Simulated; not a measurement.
An ordered 6-atom cell of B3Sb2P on the zincblende lattice (P3m1), relaxed with r2SCAN. It is trigonal, P3m1 (No. 156); conventional cell a = 3.557 Å, c = 8.721 Å, 15.92 Å³ an atom. Around P lie 4 B at 1.94–2.14 Å; around Sb lie 4 B at 2.21–2.29 Å; around Sb lie 4 B at 2.21–2.25 Å; around B lie 3 P at 2.14 Å and 1 Sb at 2.29 Å; around B lie 4 Sb at 2.21–2.25 Å; around B lie 1 P at 1.94 Å and 3 Sb at 2.21 Å.

```cif
data_structure
_symmetry_space_group_name_H-M 'P3m1'
_symmetry_Int_Tables_number 156
_cell_length_a 3.5566
_cell_length_b 3.5566
_cell_length_c 8.7213
_cell_angle_alpha 90.000
_cell_angle_beta 90.000
_cell_angle_gamma 120.000
_cell_volume 95.54
loop_
_atom_site_label
_atom_site_type_symbol
_atom_site_symmetry_multiplicity
_atom_site_Wyckoff_symbol
_atom_site_fract_x
_atom_site_fract_y
_atom_site_fract_z
_atom_site_occupancy
P1 P 1 a 0.00000 0.00000 0.99381 1
Sb1 Sb 1 b 0.33333 0.66667 0.32583 1
Sb2 Sb 1 c 0.66667 0.33333 0.67702 1
B1 B 1 b 0.33333 0.66667 0.06344 1
B2 B 1 c 0.66667 0.33333 0.41847 1
B3 B 1 a 0.00000 0.00000 0.77143 1
```

The questions ask for values computed with a plane-wave code on this geometry. No magnetic order and no zero-point or thermal motion; the cell was built from a prototype and may be hypothetical.

Given (12×12×4 mesh): The r2SCAN gap is indirect, 0.62 eV (Γ to k = (0, 0.414, 0.193)), below the direct gap of 1.13 eV at Γ.

(1) Estimate the gap with PBE+SOC on 12×12×4.

(2) Estimate the gap with HSE06 on 6×6×2.

(3) Estimate the gap with PBE0 on 6×6×2.

(4) What do these levels agree on?

## Answers

(1) The PBE+SOC gap is indirect, 0.43 eV (Γ to k = (0, 0.414, 0.193)), below the direct gap of 0.89 eV at Γ. The gap differs by -0.19 eV from r2SCAN's.

(2) The HSE06 gap is indirect, 1.06 eV (Γ to k = (0, 0.414, 0.193)), below the direct gap of 1.66 eV at Γ. The gap differs by +0.44 eV from r2SCAN's.

(3) With PBE0 the valence top lies at Γ and the conduction bottom at k = (0, 0.414, 0.193), 1.71 eV higher; the smallest vertical gap, at Γ, is 2.32 eV. The gap differs by +1.09 eV from r2SCAN's.

(4) All these functionals give a gap of the same kind, indirect.

Only the levels marked +SOC include spin-orbit coupling.

Where an edge lies off the special points, it is a point of the mesh or the k point where a search put PBE's edge or least direct gap, reused for the other functionals, whose own edges may lie a little apart.

Coordinates of k points refer to the reciprocal vectors of the primitive cell of the runs.

The meshes of the hybrids are coarse, so their gaps aren't converged to the digits shown.

PBE's own run along the path (0.53 eV) came before the search for the edges and missed one, so it isn't listed.

Timing: 7 timed runs behind this (inputs of 6 atoms) took 15 s to 4.1 min of wall time each (median 67 s), on 4 threads of Intel Xeon at 2.5 GHz (Skylake/Cascade Lake). Of these: PBE band structure, 15 s; r2SCAN single point, 24 s; PBE relaxation, 66 s; r2SCAN relaxation, 71 s; PBE0 single point, 3.1 min; HSE06 single point, 4.1 min. Launch command: `dft run input.yaml --threads 4 --pin off --max-ram 6451MiB --backend cpu --events-out ev --progress --plain --runs-dir out`. Each time covers all that its run computed. The hosts were shared, so the times are rough. The program was a development build.
